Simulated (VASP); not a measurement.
# SnS2 in VASP: further runs

One slab, SnS2, is run at these levels: PBE; tasks: single point.

Program: VASP 6.6.1. These are calculated values, not measurements. Logs are shortened: lines on timing, memory, paths and dates and some standing lists are left out, and cuts for length are marked.

## 1. Starting point

The cell holds a slab with vacuum, 3 atoms: a = 3.671 Å, b = 3.671 Å, c = 29.688 Å, α = 90.00°, β = 90.00°, γ = 120.00°.

The cell was built by a generator and needn't be a form met in nature.

## 2. Single point, PBE

INCAR

```
SYSTEM = SnS2
PREC = Accurate ; ENCUT = 520
EDIFF = 1E-6 ; ISMEAR = 0
SIGMA = 0.01 ; LREAL = .FALSE.
LASPH = .TRUE. ; NELM = 100
ALGO = Normal ; ISIF = 2
LWAVE = .FALSE. ; LCHARG = .FALSE.
LDIPOL = .TRUE. ; IDIPOL = 3
DIPOL = 0.5 0.5 0.303 ; GGA = PE
NBANDS = 20
```

KPOINTS

```
Automatic mesh
0
G
  6 6 1
  0 0 0
```

POSCAR

```
SnS2
1.0
    3.6705802759      0.0000000000      0.0000000000
   -1.8352901379      3.1788157656      0.0000000000
    0.0000000000      0.0000000000     29.6879249488
Sn S
1 2
Direct
    0.0000000000      0.0000000000      0.3031535554
    0.3333333333      0.6666666667      0.3523903117
    0.6666666667      0.3333333333      0.2539167990
```

Potentials or basis: VASP PAW PBE potentials, release 64 (Sn_d, S).

On the command line:

```
$ cat potpaw_PBE.64/Sn_d/POTCAR potpaw_PBE.64/S/POTCAR > POTCAR
$ mpirun -np 1 vasp_std > vasp.out
```

OUTCAR:

```text
SYSTEM = SnS2
   PREC = Accurate
   ENCUT = 520
   EDIFF = 1E-6
   ISMEAR = 0
   LREAL = .FALSE.
   LASPH = .TRUE.
   NELM = 100
   ISIF = 2
   GGA = PE

 ion  position               nearest neighbor table
   1  0.000  0.000  0.303-   2 2.57   2 2.57   2 2.57   3 2.57   3 2.57   3 2.57
   2  0.333  0.667  0.352-   1 2.57   1 2.57   1 2.57
   3  0.667  0.333  0.254-   1 2.57   1 2.57   1 2.57

  LATTYP: Found a hexagonal cell.
 ALAT       =     3.6705802759
 C/A-ratio  =     8.0880740148

  Lattice vectors:

 A1 = (   3.6705802759,   0.0000000000,   0.0000000000)
 A2 = (  -1.8352901379,   3.1788157656,   0.0000000000)
 A3 = (   0.0000000000,   0.0000000000,  29.6879249488)

Analysis of symmetry for initial positions (statically):
=====================================================================
 Subroutine PRICEL returns:
 Original cell was already a primitive cell.

 Routine SETGRP: Setting up the symmetry group for a
 hexagonal supercell.

 Subroutine GETGRP returns: Found 12 space group operations
 (whereof  6 operations were pure point group operations)
 out of a pool of 24 trial point group operations.

The static configuration has the point symmetry C_3v.
 The point group associated with its full space group is D_3d.

Analysis of symmetry for dynamics (positions and initial velocities):
=====================================================================
 Subroutine PRICEL returns:
 Original cell was already a primitive cell.

 Routine SETGRP: Setting up the symmetry group for a
 hexagonal supercell.

 Subroutine GETGRP returns: Found 12 space group operations
 (whereof  6 operations were pure point group operations)
 out of a pool of 24 trial point group operations.

The dynamic configuration has the point symmetry C_3v.
 The point group associated with its full space group is D_3d.

 Subroutine INISYM returns: Found 12 space group operations
 (whereof  6 operations are pure point group operations),
 and found     1 'primitive' translations

----------------------------------------------------------------------------------------

                                     Primitive cell

  volume of cell :     346.4016

  direct lattice vectors                    reciprocal lattice vectors
     3.670580276  0.000000000  0.000000000     0.272436488  0.157291280  0.000000000
    -1.835290138  3.178815766  0.000000000     0.000000000  0.314582560  0.000000000
     0.000000000  0.000000000 29.687924949     0.000000000  0.000000000  0.033683728

[... 74 lines left out ...]
   ISYM   =      2    0-nonsym 1-usesym 2-fastsym
   POTIM  = 0.5000    time-step for ionic-motion
   TEBEG  =    0.0;   TEEND  =   0.0 temperature during run
   PSTRESS=    0.0 pullay stress
   NELECT =      26.0000    total number of electrons
   NUPDOWN=      -1.0000    fix difference up-down
   EMIN   =  10.00;   EMAX   =-10.00  energy-range for DOS
   EFERMI =   0.00;   METHOD = LEGACY
   ISMEAR =     0;   SIGMA  =   0.01  broadening in eV -4-tet -1-fermi 0-gaus
   EFERMI_NEDOS =   21; number of points for ismear=-14 and -15
   IALGO  =     38    algorithm
   IMIX   =      4    mixing-type and parameters
     AMIX     =   0.40;   BMIX     =  1.00
     AMIX_MAG =   1.60;   BMIX_MAG =  1.00
  volume/ion in A,a.u.               =     115.47       779.21
  Fermi-wavevector in a.u.,A,eV,Ry     =   0.690567  1.304983  6.488389  0.476883
  Thomas-Fermi vector in A             =   1.771972
   LORBIT       =      0    0 simple, 1 ext, 2 COOP (PROOUT), +10 PAW based schemes
   GGA     = PE    functional components
   LHFCALC =     F    Hartree Fock is set to
   AEXX    =    0.0000 exact exchange contribution
   IVDW    =     0    specifies the selected vdW correction
   LEPSILON=     F    determine dielectric tensor
   LRPA    =     F    only Hartree local field effects (RPA)
 non-spin polarized calculation
 Gauss-broadening in eV      SIGMA  =   0.01
  energy-cutoff  :      520.00
  volume of cell :      346.40
 maximum number of plane-waves:      9387
 NGX is ok and might be reduce to    28
   NGX = 13   NGY = 13   NGZ =111

 dipolmoment           0.000000      0.000000     -0.000001 electrons x Angstroem

 number of electron      26.0000011 magnetization

 dipolmoment           0.000000      0.000000      0.000004 electrons x Angstroem

 Free energy of the ion-electron system (eV)
  ---------------------------------------------------
  ext. energy  EPLUGINS =         0.00000000
  ---------------------------------------------------
  free energy    TOTEN  =       -13.19585618 eV

  energy without entropy =      -13.19585618  energy(sigma->0) =      -13.19585618

 E-fermi :  -4.5194     XC(G=0):  -2.2372

 val. band max:       -4.5829058587   @ k =   0.1667   0.0000   0.0000
 cond. band min:      -2.9417480800   @ k =   0.5000   0.0000   0.0000
 fundamental gap:      1.6411577786
 Fermi energy:        -4.5193647841

 k-point     1 :       0.0000    0.0000    0.0000
  band No.  band energies     occupation
      1     -25.3244      2.00000
      2     -25.3244      2.00000
      3     -25.2853      2.00000
      4     -25.2587      2.00000
      5     -25.2587      2.00000
      6     -18.0111      2.00000
[... 150 lines left out ...]
     19       4.6489      0.00000
     20       4.6489      0.00000

------------------------ aborting loop because EDIFF is reached ----------------------------------------

 vacuum level on the upper side and lower side of the slab       (xc-potential included)        -0.006        -0.006

  FORCE on cell =-STRESS in cart. coord.  units (eV):
  Direction    XX          YY          ZZ          XY          YZ          ZX
  --------------------------------------------------------------------------------------
  -------------------------------------------------------------------------------------
  Total        0.8962368      0.8962368      0.8024323      0.0000000      0.0000000      0.0000000
  in kB        4.1452758      4.1452758      3.7114112      0.0000000      0.0000000      0.0000000
  external PRESSURE =       4.0006543 kB  Pullay stress =       0.0000000 kB

 VOLUME and BASIS-vectors are now :
 -----------------------------------------------------------------------------
  energy-cutoff  :      520.00
  volume of cell :      346.40
      direct lattice vectors                 reciprocal lattice vectors
     3.670580276  0.000000000  0.000000000     0.272436488  0.157291280  0.000000000
    -1.835290138  3.178815766  0.000000000     0.000000000  0.314582560  0.000000000
     0.000000000  0.000000000 29.687924949     0.000000000  0.000000000  0.033683728

 POSITION                                       TOTAL-FORCE (eV/Angst)
 -----------------------------------------------------------------------------------
      0.00000      0.00000      9.00000         0.000000     -0.000000     -0.000000
     -0.00000      2.11921     10.46174         0.000000      0.000000      0.282487
      1.83529      1.05961      7.53826        -0.000000     -0.000000     -0.282487
 -----------------------------------------------------------------------------------
    total drift:                                0.000000      0.000000      0.000149

  FREE ENERGIE OF THE ION-ELECTRON SYSTEM (eV)
  ---------------------------------------------------
  free  energy   TOTEN  =       -13.1958561768 eV

  energy  without entropy=      -13.1958561768  energy(sigma->0) =      -13.19585618

 vacuum level on the upper side and lower side of the slab         2.205         2.205
```

OSZICAR:

```text
N       E                     dE             d eps       ncg     rms          rms(c)
DAV:   1     0.183228516248E+03    0.18323E+03   -0.10672E+04   336   0.989E+02
DAV:   2     0.954977941036E+01   -0.17368E+03   -0.16659E+03   384   0.213E+02
DAV:   3    -0.129742057331E+02   -0.22524E+02   -0.22432E+02   360   0.888E+01
[... 14 lines left out ...]
DAV:  18    -0.131958497994E+02   -0.32080E-05   -0.72669E-08   312   0.150E-03    0.935E-04
DAV:  19    -0.131958532570E+02   -0.34576E-05   -0.42485E-08   292   0.764E-04    0.919E-04
DAV:  20    -0.131958547896E+02   -0.15326E-05   -0.14796E-08   296   0.575E-04    0.722E-04
DAV:  21    -0.131958558919E+02   -0.11023E-05   -0.21441E-08   296   0.672E-04    0.125E-04
DAV:  22    -0.131958561768E+02   -0.28491E-06   -0.94377E-10   268   0.370E-04
   1 F= -.13195856E+02 E0= -.13195856E+02  d E =-.274645E-20
```

stdout:

```text
POSCAR found type information on POSCAR SnS
 POSCAR found :  2 types and       3 ions
 scaLAPACK will be used
 LDA part: xc-table for (Slater+PW92), standard interpolation
 POSCAR, INCAR and KPOINTS ok, starting setup
 FFT: planning ... GRIDC
 FFT: planning ... GRID_SOFT
 FFT: planning ... GRID
 WAVECAR not read
 entering main loop
```

Run time: 48 s. Hardware: 1 thread of AMD EPYC 9R45 (Zen 5), shared host; peak memory 0.39 GiB.

What came out:

```yaml
Free_energy: -13.1959 eV
Largest_force: 0.282 eV/Å
Band_gap_on_the_k_mesh: 1.64 eV, indirect (least direct gap 1.88 eV)
```

Forces on the atoms (eV/Å):
```
Sn   0.000  0.000  0.000
S    0.000  0.000  0.282
S    0.000  0.000 -0.282
```

Levels at points of the mesh, in eV from the valence-band top:
```tsv
k point	band 9	band 10	band 11	band 12	band 13	band 14	band 15	band 16	band 17	band 18
(0.00, 0.00, 0.00)	-0.78	-0.49	-0.49	-0.11	-0.11	2.48	3.84	5.47	5.47	6.42
(0.50, 0.00, 0.00)	-4.29	-2.26	-1.97	-0.45	-0.24	1.64	4.85	6.41	6.52	6.77
```

Caveat: spin-orbit coupling is left out, which moves the levels of the heavy elements.

(Continued in part 2 of 2.)
